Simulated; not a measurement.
## Structure relaxation of Ga₂Os

All numbers below come from an electronic-structure code, DFT PBE, scalar-relativistic, plane waves, PAW. Cutoff 420 eV, Γ-centred k mesh, Gaussian smearing, no spin polarisation in the final step.

The start puts Ga₂Os on the sites of a reported YCd2 cell (P-3m1, No. 164), with Os in place of Y, Ga in place of Cd, at a guessed volume.

```
CELL_PARAMETERS angstrom
4.07882 0.00000 0.00000
-2.03941 3.53236 0.00000
0.00000 0.00000 2.92502
ATOMIC_POSITIONS crystal
Ga 0.33333 0.66667 0.47830
Ga 0.66667 0.33333 0.52170
Os 0.00000 0.00000 0.00000
```

Steps on the 6×6×6 mesh (3 atoms). 12 of 13 steps are shown, and the free energy counts from the last. Trial steps that were taken back and renewals of the plane-wave basis can be among the rows.

```
step  ΔF (meV/atom) V (Å³/atom) P (GPa) largest force component (eV/Å)
   1          176.8        14.05    10.24                           0.172
   2          114.4        14.37     5.39                           0.112
   3          108.5        15.06    -2.50                           0.153
   4          103.0        14.89    -0.39                           0.176
   5           92.0        14.40     7.35                           0.228
   6           74.1        14.55     5.89                           0.226
   8           18.1        15.78    -0.96                           0.095
   9            7.1        15.82    -2.33                           0.022
  10           19.4        16.15    -5.17                           0.302
  11            3.9        15.62     1.33                           0.152
  12            0.8        15.56    -0.23                           0.028
  13            0.0        15.56    -0.24                           0.028
```

A final relaxation ran on a 12×12×16 mesh. The relaxed crystal, P-3m1 (No. 164):

```cif
data_structure
_symmetry_space_group_name_H-M 'P-3m1'
_symmetry_Int_Tables_number 164
_cell_length_a 4.2328
_cell_length_b 4.2328
_cell_length_c 3.0061
_cell_angle_alpha 90.000
_cell_angle_beta 90.000
_cell_angle_gamma 120.000
_cell_volume 46.64
loop_
_atom_site_label
_atom_site_type_symbol
_atom_site_symmetry_multiplicity
_atom_site_Wyckoff_symbol
_atom_site_fract_x
_atom_site_fract_y
_atom_site_fract_z
_atom_site_occupancy
Ga1 Ga 2 d 0.33333 0.66667 0.28072 1
Os1 Os 1 a 0.00000 0.00000 0.00000 1
```

| Item | Value |
| --- | --- |
| Volume per atom | 15.55 Å³ |
| Density | 11.74 g/cm³ |
| Energy over the elements | 0.28 eV/atom |
| Gap on the 12×12×16 mesh | 0 eV (a metal) |

Energies over the elements count from the elements' standard structures at the same level, with no empirical corrections.

The final run used a 12×12×16 mesh on its 3-atom cell and 0.10 eV smearing. For metals, differences of a few meV/atom aren't resolved. Spin–orbit coupling is left out.

A structure relaxed within its symmetry needn't be a true minimum.

Cost: 3 runs of about 1.6 core-minutes in all, on Arm Neoverse V2 (shared hosts).